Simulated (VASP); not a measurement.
# EuS: DFT+U with U raised in steps, by symmetry

EuS, Fm-3m (no. 225), 4 atoms in the cell. PBE, DFT+U, U raised in steps; PAW potentials Eu, S (PBE set).

| Symmetry (ISYM) | U at once less U in steps (meV/atom) | Gap with U at once (eV) | Time (s) |
|---|---|---|---|
| 0 | 0.0 | 0.60 | 1821 |
| 2 | 0.0 | 0.60 | 556 |

Limits: One magnetic order was run, so the gaps needn't be those of the ground state; other fillings of the same shell may lie lower.

## Input of the first row

INCAR.step1:
```
SYSTEM = EuS
ALGO = Normal
AMIX = 0.2
AMIX_MAG = 0.8
BMIX = 1E-4
BMIX_MAG = 1E-4
EDIFF = 1E-6
ENCUT = 520
GGA = PE
ISMEAR = 0
ISPIN = 2
ISYM = 0
LASPH = .TRUE.
LCHARG = .TRUE.
LDAU = .TRUE.
LDAUJ = 0 0
LDAUL = 3 -1
LDAUPRINT = 1
LDAUTYPE = 2
LDAUU = 0 0
LMAXMIX = 6
LORBIT = 11
LREAL = .FALSE.
LWAVE = .TRUE.
MAGMOM = 8 -8 0 0
NELM = 200
PREC = Accurate
SIGMA = 0.05
```

INCAR.step2, as INCAR.step1 but for:
```
- LDAUU = 0 0
+ ICHARG = 1
+ ISTART = 1
+ LDAUU = 1 0
```

INCAR.step3, as INCAR.step2 but for:
```
- LDAUU = 1 0
+ LDAUU = 2 0
```

INCAR.step4 to INCAR.step6 change the same tag again: LDAUU = 3 0, 4 0, 5 0.

INCAR.step7, as INCAR.step6 but for:
```
- ICHARG = 1
- ISTART = 1
- LCHARG = .TRUE.
- LWAVE = .TRUE.
+ LCHARG = .FALSE.
+ LWAVE = .FALSE.
```

KPOINTS:
```
k-points
0
Gamma
  6 6 6
```

POSCAR:
```
EuS
1.0
    0.0000000000      2.9785000000      2.9785000000
    2.9785000000      0.0000000000      2.9785000000
    5.9570000000      2.9785000000     -2.9785000000
Eu S
2 2
Direct
    0.0000000000      0.0000000000      0.0000000000
    0.5000000000      0.0000000000      0.5000000000
    0.7500000000      0.5000000000      0.2500000000
    0.2500000000      0.5000000000      0.7500000000
```

Commands (each step's output is kept before the next begins):
```
cat potpaw_PBE.64/Eu/POTCAR potpaw_PBE.64/S/POTCAR > POTCAR
cp INCAR.step1 INCAR
mpirun -np 4 vasp_std > vasp.out
cp INCAR.step2 INCAR
mpirun -np 4 vasp_std > vasp.out
cp INCAR.step3 INCAR
mpirun -np 4 vasp_std > vasp.out
cp INCAR.step4 INCAR
mpirun -np 4 vasp_std > vasp.out
cp INCAR.step5 INCAR
mpirun -np 4 vasp_std > vasp.out
cp INCAR.step6 INCAR
mpirun -np 4 vasp_std > vasp.out
rm WAVECAR CHGCAR CHG
cp INCAR.step7 INCAR
mpirun -np 4 vasp_std > vasp.out
```

Changes of the last row against the first:
```
(all steps)
- ISYM = 0
+ ISYM = 2
```

VASP 6.6.1 took 1821 s on 4 cores (Intel Xeon Platinum 8259CL @ 2.50GHz (Skylake/Cascade Lake)), a shared host.
